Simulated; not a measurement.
# Si, settings compared

input.yaml:

```yaml
crystal:
  lattice:
    - [-1.553154, 1.553154, 1.553154]
    - [1.553154, -1.553154, 1.553154]
    - [1.553154, 1.553154, -1.553154]
  atoms:
    - { symbol: Si, position: [0.0, 0.0, 0.0] }
  symmetry: { tolerance: 0.0003 }
kpoints:
  mp_grid: { grid: [8, 8, 8], shift: [0, 0, 0] }
magnetization:
  spin_polarized: false
scf:
  occupations: { method: fermi_dirac }
hamiltonian:
  pseudopotentials: { kind: paw }
  xc: r2scan
basis:
  ecutwfc: 500
output:
  forces: true
  stress: true
  eigenvalues: true
```

The command:

```bash
dft run input.yaml --threads 1 --pin off --max-ram 2560MiB --backend cpu --events-out ev --progress --plain --runs-dir out
```

Origin of the cell: a known structure type with other elements, at an estimated volume, so it need not be a known compound.

The smearing width isn't typed, so it takes its default of 0.1 eV.

Output of this run (shortened):

```
SCF iter   1: F=—  HF=-638.330706 eV  Δρ=5.26e-3  dr2=4.12e-3  dr2_τ=2.91e-3
SCF iter   2: F=—  HF=-638.336706 eV  Δρ=2.81e-3  dr2=1.15e-3  dr2_τ=1.97e-6  defer=5
SCF iter   3: F=—  HF=-638.336590 eV  Δρ=3.37e-4  dr2=1.61e-5  dr2_τ=6.20e-7  defer=5
SCF iter   4: F=—  HF=-638.336598 eV  Δρ=5.53e-5  dr2=2.45e-7  dr2_τ=9.11e-9  defer=5
SCF iter   5: F=-638.336598 eV  HF=-638.336598 eV  Δρ=1.63e-5  dr2=2.40e-8  dr2_τ=7.24e-10  defer=5
SCF iter   6: F=-638.336598 eV  HF=-638.336598 eV  Δρ=1.13e-6  dr2=1.01e-10  dr2_τ=2.73e-12
SCF 1 converged in 6 iterations: F = -638.336598 eV  dr2 = 1.01e-10
SCF converged after 6 iterations
Free energy (F): -638.336598 eV
Harris-Foulkes:  -638.336598 eV  (|F-HF|=1.77e-10)
Internal energy: -638.308041 eV  (E = F + TS)
E sigma→0 (E₀):  -638.322320 eV
Entropy (-TS):   -0.028557 eV (-28.557 meV/atom)
Fermi energy:    10.235546 eV
--- Per-component energies (eV) ---
  E_band       = 17.430334
  E_kinetic    = 40.254840
  E_local      = 2.449407  (includes V_loc(G=0)·N_el)
  E_nonlocal   = 24.194827
  E_hartree    = 0.404665
  E_xc         = -51.746870
  E_vxc        = -50.730290  (∫ρ·V_xc dr)
  E_paw        = -518.827823  (= ΣΔE_a)
  E_vpaw       = -1.842001  (= ΣTr[D̂ρ^β])
  E_aug_tail   = 0.000005  (compensation charges beyond the density's cutoff)
  E_vtau       = 2.294214  (kinetic-family band-sum trace: ∫τ·v_τ [+ j·A + Jᵃ·Aᵃ] dr)
  E_ewald      = -134.960658
  E_core_change = -0.076433  (= ΣΔE_core)
  E_smearing   = -0.028557  (= −TS)
  Σ components = -638.336598   (vs F -638.336598, Δ=0.00e0)
--- Forces (eV/Å), atoms counted from 1 ---
  atom   1  Si    -0.000000    -0.000000    -0.000000
  max |Σ_I F_I| component: 0.0 eV/Å
--- Stress (GPa, compression-positive) ---
       -5.116938       0.000000       0.000000
       -0.000000      -5.116938      -0.000000
        0.000000      -0.000000      -5.116938
  P = ⅓ Tr σ = -5.1169 GPa (-51.169 kbar)
```

The same input was run again with these changes:

1. `crystal.symmetry` { tolerance: 0.0003 } → { detect: false }; `basis.ecutwfc` 500 → "450 eV"
2. `scf.n_extra_bands` default → 32
3. `scf.occupations.width` default → 0.01
4. `kpoints.mp_grid.grid` [8, 8, 8] → [1, 1, 1]; `scf.max_iter` default → 80

```tsv
run	end	SCF iterations	P (GPa)	max force component (eV/Å)	gap on mesh (eV)	moment (μB)	ΔE(σ→0) (meV/atom)
base	converged	6	-5.12	0.000	none	–	0
1	converged	6	-5.12	0.000	none	–	0.06
2	converged	6	-5.12	0.000	none	–	0.00
3	converged	6	-5.44	0.000	none	–	7.34
4	converged	6	229.70	0.000	–	–	16726.57
```

Energies are compared only where functional, datasets, charge and starting cell are the same.

Not properties of the system: run 4 (one k-point for a small cell).

Caveats of the base run: the k mesh is coarse if the cell is a metal.

Run 1: the cutoff lies below the datasets' advice.

Timing: 5 timed runs behind this took 0.29 to 2.2 s of wall time each (median 0.46 s), on one thread of Intel Xeon 6975P-C (Granite Rapids). The hosts were shared, so the times are rough. The program was a development build.
